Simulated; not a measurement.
Level of theory: DFT PBE, scalar-relativistic, plane waves, PAW. All cells share a 420 eV cutoff and Γ-centred k meshes spaced about 0.3 Å⁻¹ or finer (0.25 for metals, 2π included). No spin polarisation.

All energies are static (0 K, no zero-point motion).

Two forms of ZnSe₇ were relaxed alike.

A.

```
Zn Se
1.0
     3.55710   -3.63321    0.00000
     3.55710    3.63321    0.00000
     0.00000    0.00000    7.01555
Zn Se
1 7
Direct
  0.50000 0.50000 0.00000
  0.23568 0.76432 0.50000
  0.76432 0.23568 0.50000
  0.00000 0.50000 0.22046
  0.50000 0.00000 0.77954
  0.00000 0.50000 0.77954
  0.50000 0.00000 0.22046
  0.00000 0.00000 0.00000
```

B.

```
Zn Se
1.0
     5.59232    0.00000    0.00000
     0.00000    5.59232    0.00000
     0.00000    0.00000    5.59232
Zn Se
1 7
Direct
  0.50000 0.50000 0.50000
  0.00000 0.50000 0.50000
  0.50000 0.00000 0.50000
  0.50000 0.50000 0.00000
  0.00000 0.00000 0.00000
  0.50000 0.00000 0.00000
  0.00000 0.50000 0.00000
  0.00000 0.00000 0.50000
```

Question: Which form is favoured at zero pressure, and by what margin per atom?

Answer: B is lower, by 214 meV/atom. A has space group Cmmm (No. 65), 22.7 Å³/atom and no gap on its mesh; B has space group Pm-3m (No. 221), 21.9 Å³/atom and no gap. Counting Se atoms around Zn (those within 1.25 times the shortest such distance or 1.15 times the sum of covalent radii; a plus sign parts nearer from farther groups; the shortest distance is added where it is long for a bond), A has Zn 8+4 from 3.0 Å and B has Zn 6. The denser one is the lower, and pressure would at first widen the difference. Even the lower one lies +0.04 eV/atom against the reference forms of the elements (uncorrected), so neither is stable at this level. In A, around Zn lie 8 Se at 2.98 Å and 4 Se at 3.56–3.63 Å; around Se on a site of symmetry m2m lie 4 Se at 2.65 Å, 3 Se at 3.43–3.56 Å and 3 Se at 3.84–3.90 Å; Se on a site of symmetry 2 has 2 Se at 2.65 Å, 2 Zn at 2.98 Å and 3 Se at 2.98–3.09 Å; 1 more site not described. In B, around Zn lie 6 Se at 2.80 Å; around Se on a site of symmetry 4/mmm lie 2 Zn at 2.80 Å and 4 Se at 2.80 Å; Se on a site of symmetry m-3m has 6 Se at 2.80 Å; 1 more site not described. Both come from trial cells of a structure search, whose lowest cell (P3m1, 25.7 Å³/atom) lies 25 meV/atom below the lower of the two.

Cells relaxed within their symmetry can be saddle points. Some candidate types were left out of the draw beforehand, so a known form may be missing.

Cost: 3 of the runs behind this (PBE cell relaxation; inputs of 8 atoms) took 68 s to 4.7 min of wall time each, on one thread of Intel Xeon Platinum 8375C (Ice Lake). Launch command: `dft run input.yaml --threads 1 --pin off --max-ram 2560MiB --backend cpu --events-out ev --progress --plain --runs-dir out`. The hosts were shared, and the program was a development build.
